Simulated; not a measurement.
**Energy, volume and coordination in Si5F**

These are results of an electronic-structure code, DFT PBE, scalar-relativistic, plane waves, PAW, not measurements. Settings: cutoff 420 eV, Γ-centred meshes spaced at most about 0.3 Å⁻¹, and about 0.25 Å⁻¹ or finer for metals (2π included), Gaussian smearing. No spin polarisation.

All energies are static (0 K, no zero-point motion). Rows are sorted by volume; energies count from the lowest form computed. Coordination counts Si atoms around F (those within 1.25 times the shortest such distance or 1.15 times the sum of covalent radii; a plus sign parts nearer from farther groups; the shortest distance is added where it is long for a bond). The table shows 6 of 7 forms computed.

| row | form | source | atoms | coordination | V (Å³/atom) | gap on mesh (eV) | ΔE (meV/atom) |
| --- | --- | --- | --- | --- | --- | --- | --- |
| 1 | P-6m2 | invented | 6 | F 6 from 2.5 Å | 13.7 | 0 | ? |
| 2 | P6/mmm | invented | 6 | F 14 from 2.6 Å | 14.1 | 0 | 198 |
| 3 | P-62m | invented | 6 | F 12 from 2.7 Å | 14.2 | 0 | 315 |
| 4 | F-43m | invented | 6 | F 16 from 3.0 Å | 15.1 | 0 | 411 |
| 5 | P6/mmm | invented | 6 | F 6+12 from 2.8 Å | 15.4 | 0 | 297 |
| 6 | Cmm2 | invented | 6 | F 1 | 20.5 | 0 | 0 |

The cell of row 1:

```cif
data_structure
_symmetry_space_group_name_H-M 'P-6m2'
_symmetry_Int_Tables_number 187
_cell_length_a 2.6768
_cell_length_b 2.6768
_cell_length_c 13.2168
_cell_angle_alpha 90.000
_cell_angle_beta 90.000
_cell_angle_gamma 120.000
_cell_volume 82.02
loop_
_atom_site_label
_atom_site_type_symbol
_atom_site_symmetry_multiplicity
_atom_site_Wyckoff_symbol
_atom_site_fract_x
_atom_site_fract_y
_atom_site_fract_z
_atom_site_occupancy
Si1 Si 2 i 0.66667 0.33333 0.14733 1
Si2 Si 2 g 0.00000 0.00000 0.32577 1
Si3 Si 1 f 0.66667 0.33333 0.50000 1
F1 F 1 a 0.00000 0.00000 0.00000 1
```

**Question.** How far above the lowest form does the open row lie?

**Answer.** 286 meV/atom, which puts it above row 2 and below row 5. Counting Si atoms around F, row 1 has F 6 from 2.5 Å and the lowest form (row 6) has F 1. The lowest form (row 6) holds Si–Si nets (shortest 2.37 Å); in row 1 the shortest Si–Si distance is 2.68 Å, near bonding range too.

An observed structure of this formula, if there is one, may be missing.

The k mesh leaves some 4 meV/atom of noise in the energy of each metallic cell. No dispersion correction is applied, so the spacing and binding between layers, chains or molecules are poorly described (Cmm2, P-6m2), and this can change margins and order among such cells. Cells relaxed within their symmetry can be saddle points. Some structure types and database cells were kept out of the candidates from the start, so a known form may be missing.
